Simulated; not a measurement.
A relaxation of cell and atoms of ZrTiO4 on the sites of tetragonal HfO2 (relaxed group P-4m2) with a plane-wave code, at the level PBE. The start is a rough guess from atomic radii.

```yaml
crystal:
  lattice:
    - [3.48524166, 0.0, 0.0]
    - [0.0, 3.48524166, 0.0]
    - [0.0, 0.0, 5.06607314]
  atoms:
    - { symbol: Ti, position: [0.5, 0.5, 0.5] }
    - { symbol: Zr, position: [0.0, 0.0, 0.0] }
    - { symbol: O, position: [0.5, 0.0, 0.69720788] }
    - { symbol: O, position: [0.0, 0.5, 0.80279212] }
    - { symbol: O, position: [0.0, 0.5, 0.30279212] }
    - { symbol: O, position: [0.5, 0.0, 0.19720788] }
kpoints:
  mp_grid: { grid: [6, 6, 4] }
hamiltonian:
  xc: pbe
scf:
  occupations: { method: fermi_dirac, width: 0.02 }
relax:
  f_tol: 0.005
  cell: {}
```

The trajectory has 11 recorded frames, each with fractional positions and then forces in eV/Å along x, y and z. The last, and any step after a large change of cell, is solved on a basis re-selected at its cell; pressure is positive in compression.

Step 1: energy 0.0 meV/atom from step 1, largest force component 1.624 eV/Å, pressure +8.83 GPa; a = 3.485 Å, b = 3.485 Å, c = 5.066 Å, α = 90.00°, β = 90.00°, γ = 90.00°
```
Ti 0.5000 0.5000 0.5000     0.000   0.000   0.000
Zr 0.0000 0.0000 0.0000     0.000   0.000   0.000
O  0.5000 0.0000 0.6972     0.000   0.000  -1.624
O  0.0000 0.5000 0.8028     0.000   0.000  -1.213
O  0.0000 0.5000 0.3028     0.000   0.000   1.624
O  0.5000 0.0000 0.1972     0.000   0.000   1.213
```

Step 2: energy -34.8 meV/atom from step 1, largest force component 0.596 eV/Å, pressure -1.90 GPa; a = 3.530 Å, b = 3.530 Å, c = 5.135 Å, α = 90.00°, β = 90.00°, γ = 90.00°
```
Ti 0.5000 0.5000 0.5000     0.000   0.000   0.000
Zr 0.0000 0.0000 0.0000     0.000   0.000   0.000
O  0.5000 0.0000 0.6790     0.000   0.000  -0.021
O  0.0000 0.5000 0.7947     0.000   0.000   0.596
O  0.0000 0.5000 0.3210     0.000   0.000   0.021
O  0.5000 0.0000 0.2053     0.000   0.000  -0.596
```

Step 3: energy -39.4 meV/atom from step 1, largest force component 0.366 eV/Å, pressure -1.00 GPa; a = 3.512 Å, b = 3.512 Å, c = 5.190 Å, α = 90.00°, β = 90.00°, γ = 90.00°
```
Ti 0.5000 0.5000 0.5000     0.000   0.000   0.000
Zr 0.0000 0.0000 0.0000     0.000   0.000   0.000
O  0.5000 0.0000 0.6781     0.000   0.000  -0.240
O  0.0000 0.5000 0.7985     0.000   0.000   0.366
O  0.0000 0.5000 0.3219     0.000   0.000   0.240
O  0.5000 0.0000 0.2015     0.000   0.000  -0.366
```

Step 4: energy -44.0 meV/atom from step 1, largest force component 0.223 eV/Å, pressure +0.62 GPa; a = 3.505 Å, b = 3.505 Å, c = 5.224 Å, α = 90.00°, β = 90.00°, γ = 90.00°
```
Ti 0.5000 0.5000 0.5000     0.000   0.000   0.000
Zr 0.0000 0.0000 0.0000     0.000   0.000   0.000
O  0.5000 0.0000 0.6723     0.000   0.000  -0.223
O  0.0000 0.5000 0.8062     0.000   0.000   0.032
O  0.0000 0.5000 0.3277     0.000   0.000   0.223
O  0.5000 0.0000 0.1938     0.000   0.000  -0.032
```

Step 5: energy -45.0 meV/atom from step 1, largest force component 0.075 eV/Å, pressure +0.30 GPa; a = 3.509 Å, b = 3.509 Å, c = 5.261 Å, α = 90.00°, β = 90.00°, γ = 90.00°
```
Ti 0.5000 0.5000 0.5000     0.000   0.000   0.000
Zr 0.0000 0.0000 0.0000     0.000   0.000   0.000
O  0.5000 0.0000 0.6660     0.000   0.000  -0.058
O  0.0000 0.5000 0.8116     0.000   0.000  -0.075
O  0.0000 0.5000 0.3340     0.000   0.000   0.058
O  0.5000 0.0000 0.1884     0.000   0.000   0.075
```

Step 6: energy -45.0 meV/atom from step 1, largest force component 0.018 eV/Å, pressure -0.05 GPa; a = 3.511 Å, b = 3.511 Å, c = 5.260 Å, α = 90.00°, β = 90.00°, γ = 90.00°
```
Ti 0.5000 0.5000 0.5000     0.000   0.000   0.000
Zr 0.0000 0.0000 0.0000     0.000   0.000   0.000
O  0.5000 0.0000 0.6654     0.000   0.000   0.014
O  0.0000 0.5000 0.8109     0.000   0.000   0.018
O  0.0000 0.5000 0.3346     0.000   0.000  -0.014
O  0.5000 0.0000 0.1891     0.000   0.000  -0.018
```

Step 7: energy -45.0 meV/atom from step 1, largest force component 0.003 eV/Å, pressure +0.02 GPa; a = 3.512 Å, b = 3.512 Å, c = 5.258 Å, α = 90.00°, β = 90.00°, γ = 90.00°
```
Ti 0.5000 0.5000 0.5000     0.000   0.000   0.000
Zr 0.0000 0.0000 0.0000     0.000   0.000   0.000
O  0.5000 0.0000 0.6656     0.000   0.000  -0.001
O  0.0000 0.5000 0.8110     0.000   0.000  -0.003
O  0.0000 0.5000 0.3344     0.000   0.000   0.001
O  0.5000 0.0000 0.1890     0.000   0.000   0.003
```

Step 8: energy -49.1 meV/atom from step 1, largest force component 0.000 eV/Å, pressure +0.64 GPa; a = 3.512 Å, b = 3.512 Å, c = 5.258 Å, α = 90.00°, β = 90.00°, γ = 90.00°
```
Ti 0.5000 0.5000 0.5000     0.000   0.000   0.000
Zr 0.0000 0.0000 0.0000     0.000   0.000   0.000
O  0.5000 0.0000 0.6656     0.000   0.000   0.000
O  0.0000 0.5000 0.8110     0.000   0.000   0.000
O  0.0000 0.5000 0.3344     0.000   0.000   0.000
O  0.5000 0.0000 0.1890     0.000   0.000   0.000
```

Step 9: energy -49.0 meV/atom from step 1, largest force component 0.002 eV/Å, pressure +0.05 GPa; a = 3.513 Å, b = 3.513 Å, c = 5.279 Å, α = 90.00°, β = 90.00°, γ = 90.00°
```
Ti 0.5000 0.5000 0.5000     0.000   0.000   0.000
Zr 0.0000 0.0000 0.0000     0.000   0.000   0.000
O  0.5000 0.0000 0.6645     0.000   0.000  -0.002
O  0.0000 0.5000 0.8120     0.000   0.000   0.001
O  0.0000 0.5000 0.3355     0.000   0.000   0.002
O  0.5000 0.0000 0.1880     0.000   0.000  -0.001
```

Step 10: energy -49.0 meV/atom from step 1, largest force component 0.000 eV/Å, pressure 0.00 GPa; a = 3.513 Å, b = 3.513 Å, c = 5.282 Å, α = 90.00°, β = 90.00°, γ = 90.00°
```
Ti 0.5000 0.5000 0.5000     0.000   0.000   0.000
Zr 0.0000 0.0000 0.0000     0.000   0.000   0.000
O  0.5000 0.0000 0.6643     0.000   0.000   0.000
O  0.0000 0.5000 0.8122     0.000   0.000   0.000
O  0.0000 0.5000 0.3357     0.000   0.000   0.000
O  0.5000 0.0000 0.1878     0.000   0.000   0.000
```

Step 11: energy -49.3 meV/atom from step 1, largest force component 0.001 eV/Å, pressure +0.01 GPa; a = 3.513 Å, b = 3.513 Å, c = 5.282 Å, α = 90.00°, β = 90.00°, γ = 90.00°
```
Ti 0.5000 0.5000 0.5000     0.000   0.000   0.000
Zr 0.0000 0.0000 0.0000     0.000   0.000   0.000
O  0.5000 0.0000 0.6643     0.000   0.000   0.000
O  0.0000 0.5000 0.8122     0.000   0.000   0.001
O  0.0000 0.5000 0.3357     0.000   0.000   0.000
O  0.5000 0.0000 0.1878     0.000   0.000  -0.001
```

In 9 steps the volume changed by +5.9 %; between the first SCF and the last, each on a basis chosen for its cell, the energy fell by 49.2 meV an atom. At the end: space group P-4m2 (No. 115), tetragonal; conventional cell a = 3.513 Å, c = 5.282 Å, 10.86 Å³ an atom. Ti is surrounded by 8 O at 1.96–2.41 Å; Zr is surrounded by 8 O at 2.02–2.50 Å; O is surrounded by 2 Ti at 1.96 Å and 2 Zr at 2.50 Å; O is surrounded by 2 Zr at 2.02 Å and 2 Ti at 2.41 Å.

Run as `dft run input.yaml --threads 4 --pin off --max-ram 6451MiB --backend cpu --events-out ev --progress --plain --runs-dir out`. Wall time 14 s on 4 threads of Arm Neoverse V2 (shared host); peak host memory 0.38 GiB.

No spin polarisation and no zero-point or thermal motion; the cell was built from a prototype and may be hypothetical.
